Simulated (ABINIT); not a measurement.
# HfGe (Pm-3m) in ABINIT: reference runs

Aim: a first look at HfGe with PBE, on the cell as given and on a disturbed one.

All numbers are computed with ABINIT 10.8.3 (patched build); they aren't measurements. Logs are shortened: lines on timing, memory, paths and dates and some standing lists are left out, and cuts for length are marked. The log counts tension as positive stress, the text compression.

## Step 1: The crystal as given

Symmetry: Pm-3m, No. 221, cubic system. The conventional cell has a = 3.596 Å, b = 3.596 Å, c = 3.596 Å, α = 90.00°, β = 90.00°, γ = 90.00°. Hf (site symmetry m-3m) has 8 Ge at 3.11 Å as nearest neighbours. Around Ge (site symmetry m-3m) lie 8 Hf at 3.11 Å.

The cell was built by a generator and needn't be a form met in nature.

## Step 2: Single point, PBE

File run.abi:

```
pp_dirpath "./"
pseudos "Hf.GGA_PBE-JTH.xml, Ge.GGA_PBE-JTH.xml"

structure "poscar:POSCAR"
natom 2

ecut 22.0
pawecutdg 44.0
pawxcdev 0

kptopt 1
ngkpt 7 7 7
nshiftk 1
shiftk 0.0 0.0 0.0

ixc 11

nband 17
occopt 3
tsmear 0.00183747

nstep 100
tolvrs 1.0e-9

iomode 3
prtwf 0
prtden 0
prteig 0
prtebands 0
enunit 2
```

File POSCAR:

```
HfGe
1.0
    3.5957693100      0.0000000000      0.0000000000
    0.0000000000      3.5957693100      0.0000000000
    0.0000000000      0.0000000000      3.5957693100
Hf Ge
1 1
Direct
    0.0000000000      0.0000000000      0.0000000000  Hf
    0.5000000000      0.5000000000      0.5000000000  Ge
```

Potentials or basis: JTH PAW PBE v2.0.

On the command line:

```
> abinit run.abi > log 2>&1
```

run.abo:

```text
.Version 10.8.3 of ABINIT
 Symmetries : space group Pm -3 m (#221); Bravais cP (primitive cubic)
================================================================================
 Values of the parameters that define the memory need of the present run
     intxc =       0    ionmov =       0      iscf =      17    lmnmax =      18
     lnmax =       6     mgfft =      30  mpssoang =       3    mqgrid =    3001
     natom =       2  nloc_mem =       2    nspden =       1   nspinor =       1
    nsppol =       1      nsym =      48    n1xccc =       1    ntypat =       2
    occopt =       3   xclevel =       2
       mpw =        1562          nfft =       27000          nkpt =          20
 PAW method is used; the additional fine FFT grid is defined by:
   mgfftf=        45    nfftf =     91125
================================================================================
================================================================================

--------------------------------------------------------------------------------
------------- Echo of variables that govern the present computation ------------
--------------------------------------------------------------------------------
 -outvars: echo values of preprocessed input variables --------
            acell      1.0000000000E+00  1.0000000000E+00  1.0000000000E+00 Bohr
              amu      1.78490000E+02  7.26100000E+01
             ecut      2.20000000E+01 Hartree
           enunit           2
              ixc          11
         kptrlatt        7    0    0      0    7    0      0    0    7
          kptrlen      4.75651345E+01
            natom           2
            nband          17
            ngfft          30      30      30
          ngfftdg          45      45      45
             nkpt          20
            nstep         100
             nsym          48
           ntypat           2
           occopt           3
        pawecutdg      4.40000000E+01 Hartree
         pawxcdev           0
           prtden           0
        prtebands           0
           prteig           0
            prtwf           0
            rprim      6.7950192078E+00  0.0000000000E+00  0.0000000000E+00
                       0.0000000000E+00  6.7950192078E+00  0.0000000000E+00
                       0.0000000000E+00  0.0000000000E+00  6.7950192078E+00
          spgroup         221
           tolvrs      1.00000000E-09
           tsmear      1.83747000E-03 Hartree
            typat      1  2
           useylm           1
           xangst      0.0000000000E+00  0.0000000000E+00  0.0000000000E+00
                       1.7978846550E+00  1.7978846550E+00  1.7978846550E+00
            xcart      0.0000000000E+00  0.0000000000E+00  0.0000000000E+00
                       3.3975096039E+00  3.3975096039E+00  3.3975096039E+00
             xred      0.0000000000E+00  0.0000000000E+00  0.0000000000E+00
                       5.0000000000E-01  5.0000000000E-01  5.0000000000E-01
            znucl       72.00000   32.00000

================================================================================

 chkinp: Checking input parameters for consistency.

================================================================================
== DATASET  1 ==================================================================

--- !DatasetInfo
iteration_state: {dtset: 1, }
dimensions: {natom: 2, nkpt: 20, mband: 17, nsppol: 1, nspinor: 1, nspden: 1, mpw: 1562, }
cutoff_energies: {ecut:  22.0, pawecutdg:  44.0, }
electrons: {nelect:   2.60000000E+01, charge:   0.00000000E+00, occopt:   3.00000000E+00, tsmear:   1.83747000E-03, }
meta: {optdriver: 0, ionmov: 0, optcell: 0, iscf: 17, paral_kgb: 0, }
...

 Exchange-correlation functional for the present dataset will be:
  GGA: Perdew-Burke-Ernzerhof functional - ixc=11
  J.P.Perdew, K.Burke, M.Ernzerhof, PRL 77, 3865 (1996)

 Real(R)+Recip(G) space primitive vectors, cartesian coordinates (Bohr,Bohr^-1):
 R(1)=  6.7950192  0.0000000  0.0000000  G(1)=  0.1471666  0.0000000  0.0000000
 R(2)=  0.0000000  6.7950192  0.0000000  G(2)=  0.0000000  0.1471666  0.0000000
 R(3)=  0.0000000  0.0000000  6.7950192  G(3)=  0.0000000  0.0000000  0.1471666
 Unit cell volume ucvol=  3.1374157E+02 bohr^3
 Angles (23,13,12)=  9.00000000E+01  9.00000000E+01  9.00000000E+01 degrees

 Coarse grid specifications (used for wave-functions):

 getcut: wavevector=  0.0000  0.0000  0.0000  ngfft=  30  30  30
         ecut(hartree)=     22.000   => boxcut(ratio)=   2.09100

 Fine grid specifications (used for densities):

 getcut: wavevector=  0.0000  0.0000  0.0000  ngfft=  45  45  45
         ecut(hartree)=     44.000   => boxcut(ratio)=   2.16856

--- Pseudopotential description ------------------------------------------------
- pspini: atom type   1  psp file is ./Hf.GGA_PBE-JTH.xml
[... 49 lines left out ...]
lattice_vectors:
- [  6.7950192,   0.0000000,   0.0000000, ]
- [  0.0000000,   6.7950192,   0.0000000, ]
- [  0.0000000,   0.0000000,   6.7950192, ]
lattice_lengths: [   6.79502,    6.79502,    6.79502, ]
lattice_angles: [ 90.000,  90.000,  90.000, ] # degrees, (23, 13, 12)
lattice_volume:   3.1374157E+02
convergence: {deltae: -3.064E-11, res2:  5.113E-10, residm:  5.796E-04, diffor: null, }
etotal    :  -1.45616409E+02
entropy   :   0.00000000E+00
fermie    :   9.61776425E-02
cartesian_stress_tensor: # hartree/bohr^3
- [  5.55789867E-04,   0.00000000E+00,   0.00000000E+00, ]
- [  0.00000000E+00,   5.55789867E-04,   0.00000000E+00, ]
- [  0.00000000E+00,   0.00000000E+00,   5.55789867E-04, ]
pressure_GPa:  -1.6352E+01
xred      :
- [  0.0000E+00,   0.0000E+00,   0.0000E+00, Hf]
- [  5.0000E-01,   5.0000E-01,   5.0000E-01, Ge]
cartesian_forces: # hartree/bohr
- [ -0.00000000E+00,  -0.00000000E+00,  -0.00000000E+00, ]
- [ -0.00000000E+00,  -0.00000000E+00,  -0.00000000E+00, ]
force_length_stats: {min:   0.00000000E+00, max:   0.00000000E+00, mean:   0.00000000E+00, }
...

 Integrated electronic density in atomic spheres:
 ------------------------------------------------
 Atom  Sphere_radius  Integrated_density
    1        2.41119          9.27149316
    2        2.30477         12.21602505

================================================================================

 ----iterations are completed or convergence reached----

 Mean square residual over all n,k,spin=   60.733E-07; max=  57.962E-05
 reduced coordinates (array xred) for    2 atoms
       0.000000000000      0.000000000000      0.000000000000
       0.500000000000      0.500000000000      0.500000000000
 rms dE/dt=  0.0000E+00; max dE/dt=  0.0000E+00; dE/dt below (all hartree)
    1       0.000000000000      0.000000000000      0.000000000000
    2       0.000000000000      0.000000000000      0.000000000000

 cartesian coordinates (angstrom) at end:
    1      0.00000000000000     0.00000000000000     0.00000000000000
    2      1.79788465500000     1.79788465500000     1.79788465500000

 cartesian forces (hartree/bohr) at end:
    1     -0.00000000000000    -0.00000000000000    -0.00000000000000
    2     -0.00000000000000    -0.00000000000000    -0.00000000000000
 frms,max,avg= 0.0000000E+00 0.0000000E+00   0.000E+00  0.000E+00  0.000E+00 h/b

 cartesian forces (eV/Angstrom) at end:
    1     -0.00000000000000    -0.00000000000000    -0.00000000000000
    2     -0.00000000000000    -0.00000000000000    -0.00000000000000
 frms,max,avg= 0.0000000E+00 0.0000000E+00   0.000E+00  0.000E+00  0.000E+00 e/A
 length scales=  1.000000000000  1.000000000000  1.000000000000 bohr
              =  0.529177210544  0.529177210544  0.529177210544 angstroms
 Fermi (or HOMO) energy (hartree) =   0.09618   Average Vxc (hartree)=  -0.38490
 Eigenvalues (hartree) for nkpt=  20  k points:
 kpt#   1, nband= 17, wtk=  0.00292, kpt=  0.0000  0.0000  0.0000 (reduced coord)
  -2.21516   -1.05680   -1.05680   -1.05680   -0.79074   -0.79074   -0.79058   -0.79058
  -0.79058   -0.28230    0.05791    0.05791    0.14922    0.14922    0.14922    0.19761
   0.19827
      occupation numbers for kpt#   1
   2.00000    2.00000    2.00000    2.00000    2.00000    2.00000    2.00000    2.00000
   2.00000    2.00000    2.00000    2.00000    0.00000    0.00000    0.00000    0.00000
   0.00000
 prteigrs : prtvol=0 or 1, do not print more k-points.

 Fermi (or HOMO) energy (eV) =   2.61713   Average Vxc (eV)= -10.47356
 Eigenvalues (   eV  ) for nkpt=  20  k points:
 kpt#   1, nband= 17, wtk=  0.00292, kpt=  0.0000  0.0000  0.0000 (reduced coord)
 -60.27763  -28.75696  -28.75696  -28.75696  -21.51719  -21.51719  -21.51284  -21.51284
 -21.51284   -7.68179    1.57579    1.57579    4.06043    4.06044    4.06054    5.37731
   5.39515
 prteigrs : prtvol=0 or 1, do not print more k-points.

--- !EnergyTerms
iteration_state     : {dtset: 1, }
comment             : Components of total free energy in Hartree
kinetic             :  1.16239155397830E+01
hartree             :  2.59440299168429E+01
xc                  : -1.12188274175181E+01
Ewald energy        : -9.08114893573899E+01
psp_core            :  9.37200279940934E+00
local_psp           : -6.82528091695256E+01
PAW spherical_terms : -2.22724038742687E+01
internal            : -1.45615581562667E+02
'-kT*entropy'       : -8.19885685503568E-04
total_energy        : -1.45616401448353E+02
total_energy_eV     : -3.96242414356095E+03
...

--- !EnergyTermsDC
iteration_state     : {dtset: 1, }
comment             : '"Double-counting" decomposition of free energy'
band_energy         : -1.89692183549056E+01
Ewald energy        : -9.08114893573899E+01
psp_core            :  9.37200279940934E+00
xc_dc               : -3.04874790473704E+01
PAW spherical_terms : -1.47194051870830E+01
internal            : -1.45615589147340E+02
'-kT*entropy'       : -8.19885685503568E-04
total_energy_dc     : -1.45616409033025E+02
total_energy_dc_eV  : -3.96242434995040E+03
...

--- !EnergyTermsWithPAWCore
iteration_state     : {dtset: 1, }
comment             : 'Components of total free energy, including PAW core contributions'
Total energy        : -1.71774853157989E+04
Total energy DC     : -1.71774853233836E+04
Total energy (eV)   : -4.67423187662871E+05
Total energy DC (eV): -4.67423187869260E+05
...

 Cartesian components of stress tensor (hartree/bohr^3)
  sigma(1 1)=  5.55789867E-04  sigma(3 2)=  0.00000000E+00
  sigma(2 2)=  5.55789867E-04  sigma(3 1)=  0.00000000E+00
  sigma(3 3)=  5.55789867E-04  sigma(2 1)=  0.00000000E+00

-Cartesian components of stress tensor (GPa)         [Pressure= -1.6352E+01 GPa]
- sigma(1 1)=  1.63519024E+01  sigma(3 2)=  0.00000000E+00
- sigma(2 2)=  1.63519024E+01  sigma(3 1)=  0.00000000E+00
- sigma(3 3)=  1.63519024E+01  sigma(2 1)=  0.00000000E+00

== END DATASET(S) ==============================================================
================================================================================

 -outvars: echo values of variables after computation  --------
            acell      1.0000000000E+00  1.0000000000E+00  1.0000000000E+00 Bohr
           etotal     -1.4561640903E+02
            fcart     -0.0000000000E+00 -0.0000000000E+00 -0.0000000000E+00
                      -0.0000000000E+00 -0.0000000000E+00 -0.0000000000E+00
            rprim      6.7950192078E+00  0.0000000000E+00  0.0000000000E+00
                       0.0000000000E+00  6.7950192078E+00  0.0000000000E+00
                       0.0000000000E+00  0.0000000000E+00  6.7950192078E+00
           strten      5.5578986719E-04  5.5578986719E-04  5.5578986719E-04
                       0.0000000000E+00  0.0000000000E+00  0.0000000000E+00
           xangst      0.0000000000E+00  0.0000000000E+00  0.0000000000E+00
                       1.7978846550E+00  1.7978846550E+00  1.7978846550E+00
             xred      0.0000000000E+00  0.0000000000E+00  0.0000000000E+00
                       5.0000000000E-01  5.0000000000E-01  5.0000000000E-01
 Calculation completed.
```

It took 19 s on 1 thread of Arm Neoverse V1, shared host; peak memory 0.12 GiB.

What came out:

| Quantity | Value |
| --- | --- |
| Free energy | -3962.4243 eV |
| Pressure | -16.4 GPa |
| Band gap on the k mesh | none (metal or under the smearing width) |
| Valence electrons inside the program's atomic spheres | Hf 9.27; Ge 12.22 |

Levels at points of the mesh, in eV from the Fermi level:
```
           k point  band 10  band 11  band 12  band 13  band 14  band 15  band 16  band 17
(0.00, 0.00, 0.00)   -10.30    -1.04    -1.04     1.44     1.44     1.44     2.76     2.78
```

Caveat: so large a pressure means that the cell lies far from this level's equilibrium, or that cutoff or potentials fall short. Spin-orbit coupling is left out, which matters for the levels of Hf.

## Step 3: Single point, PBE (atoms moved at random, drawn with an rms of 0.05 Å)

File run.abi:

```
pp_dirpath "./"
pseudos "Hf.GGA_PBE-JTH.xml, Ge.GGA_PBE-JTH.xml"

acell 6.7950192032 6.7950192032 6.7950192032
rprim
     1.0000000000     0.0000000000     0.0000000000
     0.0000000000     1.0000000000     0.0000000000
     0.0000000000     0.0000000000     1.0000000000
ntypat 2
znucl 72 32
natom 2
typat 1 2
xred
    -0.0033500000     0.0035230000     0.0142380000
     0.4954660000     0.5042590000     0.4968790000
chkprim 0
chksymtnons 0
tolsym 1.0e-6

ecut 22.0
pawecutdg 44.0
pawxcdev 0

kptopt 1
ngkpt 7 7 7
nshiftk 1
shiftk 0.0 0.0 0.0

ixc 11

nband 17
occopt 3
tsmear 0.05 eV

nstep 100
tolvrs 1.0e-9

iomode 3
prtwf 0
prteig 0
prtebands 0
enunit 1
prtden 1
prtvha 1
prtvclmb 1
prtpot 1
```

Potentials or basis: JTH PAW PBE v2.0.

On the command line:

```
> abinit run.abi > log 2>&1
```

run.abo:

```text
.Version 10.8.3 of ABINIT
 Symmetries : space group P1 (#  1); Bravais aP (primitive triclinic)
================================================================================
 Values of the parameters that define the memory need of the present run
     intxc =       0    ionmov =       0      iscf =      17    lmnmax =      18
     lnmax =       6     mgfft =      30  mpssoang =       3    mqgrid =    3001
     natom =       2  nloc_mem =       2    nspden =       1   nspinor =       1
    nsppol =       1      nsym =       1    n1xccc =       1    ntypat =       2
    occopt =       3   xclevel =       2
       mpw =        1562          nfft =       27000          nkpt =         172
 PAW method is used; the additional fine FFT grid is defined by:
   mgfftf=        45    nfftf =     91125
================================================================================
================================================================================

--------------------------------------------------------------------------------
------------- Echo of variables that govern the present computation ------------
--------------------------------------------------------------------------------
 -outvars: echo values of preprocessed input variables --------
            acell      6.7950192032E+00  6.7950192032E+00  6.7950192032E+00 Bohr
              amu      1.78490000E+02  7.26100000E+01
          chkprim           0
      chksymtnons           0
             ecut      2.20000000E+01 Hartree
           enunit           1
                       outvar_i_n : Printing only first  50 k-points.
              ixc          11
                       outvar_i_n : Printing only first  50 k-points.
         kptrlatt        7    0    0      0    7    0      0    0    7
          kptrlen      4.75651344E+01
            natom           2
            nband          17
            ngfft          30      30      30
          ngfftdg          45      45      45
             nkpt         172
            nstep         100
             nsym           1
           ntypat           2
                       prtocc : prtvol=0, do not print more k-points.
           occopt           3
        pawecutdg      4.40000000E+01 Hartree
         pawxcdev           0
        prtebands           0
           prteig           0
           prtpot           1
         prtvclmb           1
           prtvha           1
            prtwf           0
          spgroup           1
[... 153 lines left out ...]
 cartesian forces (eV/Angstrom) at end:
    1     -0.00149923138868     0.00043829963670    -0.04230007123665
    2      0.00149923138868    -0.00043829963670     0.04230007123665
 frms,max,avg= 2.4438602E-02 4.2300071E-02  -9.370E-04  8.288E-04 -6.386E-04 e/A
 length scales=  6.795019203200  6.795019203200  6.795019203200 bohr
              =  3.595769307542  3.595769307542  3.595769307542 angstroms
 Fermi (or HOMO) energy (eV) =   2.61583   Average Vxc (eV)= -10.47261
 Eigenvalues (   eV  ) for nkpt= 172  k points:
 kpt#   1, nband= 17, wtk=  0.00292, kpt=  0.0000  0.0000  0.0000 (reduced coord)
 -60.27722  -28.75703  -28.75700  -28.75686  -21.51611  -21.51536  -21.51151  -21.51151
 -21.51112   -7.68236    1.56022    1.57347    4.05054    4.05073    4.08770    5.37539
   5.39987
 prteigrs : prtvol=0 or 1, do not print more k-points.

--- !EnergyTerms
iteration_state     : {dtset: 1, }
comment             : Components of total free energy in Hartree
kinetic             :  1.16251245376686E+01
hartree             :  2.59598049549127E+01
xc                  : -1.12193530493405E+01
Ewald energy        : -9.07957987928845E+01
psp_core            :  9.37200281862664E+00
local_psp           : -6.82846028332204E+01
PAW spherical_terms : -2.22727165565105E+01
internal            : -1.45615538920748E+02
'-kT*entropy'       : -8.16030995396593E-04
total_energy        : -1.45616354951743E+02
total_energy_eV     : -3.96242287832376E+03
...

--- !EnergyTermsDC
iteration_state     : {dtset: 1, }
comment             : '"Double-counting" decomposition of free energy'
band_energy         : -1.89690347463862E+01
Ewald energy        : -9.07957987928845E+01
psp_core            :  9.37200281862664E+00
xc_dc               : -3.05030955366916E+01
PAW spherical_terms : -1.47196192738028E+01
internal            : -1.45615545531138E+02
'-kT*entropy'       : -8.16030995396593E-04
total_energy_dc     : -1.45616361562134E+02
total_energy_dc_eV  : -3.96242305820165E+03
...

--- !EnergyTermsWithPAWCore
iteration_state     : {dtset: 1, }
comment             : 'Components of total free energy, including PAW core contributions'
Total energy        : -1.71774852693023E+04
Total energy DC     : -1.71774852759127E+04
Total energy (eV)   : -4.67423186397634E+05
Total energy DC (eV): -4.67423186577512E+05
...

 Cartesian components of stress tensor (hartree/bohr^3)
  sigma(1 1)=  5.51462594E-04  sigma(3 2)=  7.41895877E-08
  sigma(2 2)=  5.51471904E-04  sigma(3 1)= -6.39858240E-08
  sigma(3 3)=  5.56311113E-04  sigma(2 1)=  8.56942893E-08

-Cartesian components of stress tensor (GPa)         [Pressure= -1.6272E+01 GPa]
- sigma(1 1)=  1.62245897E+01  sigma(3 2)=  2.18273303E-03
- sigma(2 2)=  1.62248636E+01  sigma(3 1)= -1.88252794E-03
- sigma(3 3)=  1.63672380E+01  sigma(2 1)=  2.52121303E-03

== END DATASET(S) ==============================================================
================================================================================

 -outvars: echo values of variables after computation  --------
            acell      6.7950192032E+00  6.7950192032E+00  6.7950192032E+00 Bohr
           etotal     -1.4561636156E+02
            fcart     -2.9155408587E-05  8.5235708697E-06 -8.2260541600E-04
                       2.9155408587E-05 -8.5235708697E-06  8.2260541600E-04
           strten      5.5146259445E-04  5.5147190383E-04  5.5631111257E-04
                       7.4189587722E-08 -6.3985823977E-08  8.5694289262E-08
           xangst     -1.2045827180E-02  1.2667895270E-02  5.1196563401E-02
                       1.7815814357E+00  1.8131990353E+00  1.7866622578E+00
             xred     -3.3500000000E-03  3.5230000000E-03  1.4238000000E-02
                       4.9546600000E-01  5.0425900000E-01  4.9687900000E-01
 Calculation completed.
```

Wall time 2.2 min (1 thread of Arm Neoverse V1, shared host); peak memory 0.25 GiB.

Results:

```yaml
Free_energy: -3962.4231 eV
Pressure: -16.3 GPa
Largest_force: 0.042 eV/Å
Band_gap_on_the_k_mesh: none (metal or under the smearing width)
Valence_electrons_inside_the_program's_atomic_spheres: Hf 9.27; Ge 12.20
```

Forces on the atoms (eV/Å):
```
Hf  -0.001  0.000 -0.042
Ge   0.001  0.000  0.042
```

Stress tensor (GPa, compression positive):
```
-16.22   0.00   0.00
  0.00 -16.22   0.00
  0.00   0.00 -16.37
```

Levels at points of the mesh, in eV from the Fermi level:
| k point | band 9 | band 10 | band 11 | band 12 | band 13 | band 14 | band 15 | band 16 | band 17 |
| --- | --- | --- | --- | --- | --- | --- | --- | --- | --- |
| (0.00, 0.00, 0.00) | -24.13 | -10.30 | -1.06 | -1.04 | 1.43 | 1.43 | 1.47 | 2.76 | 2.78 |
